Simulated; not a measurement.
## FeP in the rocksalt structure

Method: r²SCAN, scalar-relativistic; collinear spin; PAW, 500 eV, Γ-centred 12×12×12 mesh, 0.05 eV Gaussian smearing; PAW files: the program's generated set soft_2.

```
Fe P
1.0
     0.00000    2.40402    2.40402
     2.40402    0.00000    2.40402
     2.40402    2.40402    0.00000
Fe P
1 1
Direct
  0.50000 0.50000 0.50000
  0.00000 0.00000 0.00000
```

The start was a prototype's sites filled with these elements. The Crystallography Open Database lists the compound in space groups Pna21, Pnma, so this is a trial structure.

The geometry is fixed. Moments are started on Fe in several ways. q is the propagation vector of an order in a doubled cell, in units of this cell's reciprocal vectors; doubled cells take an equivalent mesh or are counted from a ferromagnetic run in the same cell, unless said otherwise. Energies count from the first row, the state in which the cell was relaxed.

The starts:
- ferromagnetic
- no spin polarisation
- antiparallel, q = (0, 0, 1/2)
- antiparallel, q = (0, 1/2, 1/2)
- small parallel moments

**Question.** Which start ends lowest, and how far above it lies the solution without spin polarisation?

**Answer.** Lowest: antiparallel, q = (0, 1/2, 1/2). Without spin polarisation the energy is 413 meV/atom higher.

| start | largest typed moment (μB) | ΔE (meV/atom) | gap on the mesh (eV) | P (GPa) | final spin moments (μB) |
| --- | --- | --- | --- | --- | --- |
| ferromagnetic | 3.17 | 0.0 | metal | 0.1 | Fe 2.86 |
| no spin polarisation | 0.00 | 377.8 | metal | -18.6 | none |
| antiparallel, q = (0, 0, 1/2) | 2.50 | 16.7 | metal | 5.0 | Fe 2.97, -2.97 |
| antiparallel, q = (0, 1/2, 1/2) | 2.50 | -34.9 | metal | -1.3 | Fe 2.75, -2.75; P -0.05, 0.05 |
| small parallel moments | 0.50 | 0.0 | metal | 0.1 | Fe 2.86 |

The program noted a lower state or an instability beside: antiparallel, q = (0, 0, 1/2). The lower rows of the table may be what it saw.

The cell was relaxed in the state of the first row, and its shape doesn't suit: antiparallel, q = (0, 0, 1/2) (uneven stress of 2.6 GPa); antiparallel, q = (0, 1/2, 1/2) (uneven stress of 1.3 GPa).

r²SCAN tends to overstate moments and magnetic energies in metals.

Without spin polarisation the pressure is 17.2 GPa lower than in the lowest state, so the magnetic solution wants the larger cell.

Without a U such compounds often come out with 3d moments too small and a gap closed that the real crystal has.

Only orders that fit these small cells were tried, so the real crystal's order may be another.

The run wasn't fully tested for a lower electronic state. Site moments are of spin, integrated over atomic spheres.

Cost: 6 of the runs behind this (inputs of 2 to 4 atoms) took 2.6 s to 1.7 min of wall time each (median 19 s), on 2 threads of Arm Neoverse V2. Launch command: `dft run input.yaml --threads 2 --pin off --max-ram 2662MiB --backend cpu --events-out ev --progress --plain --runs-dir out`. The hosts were shared, and the program was a development build.
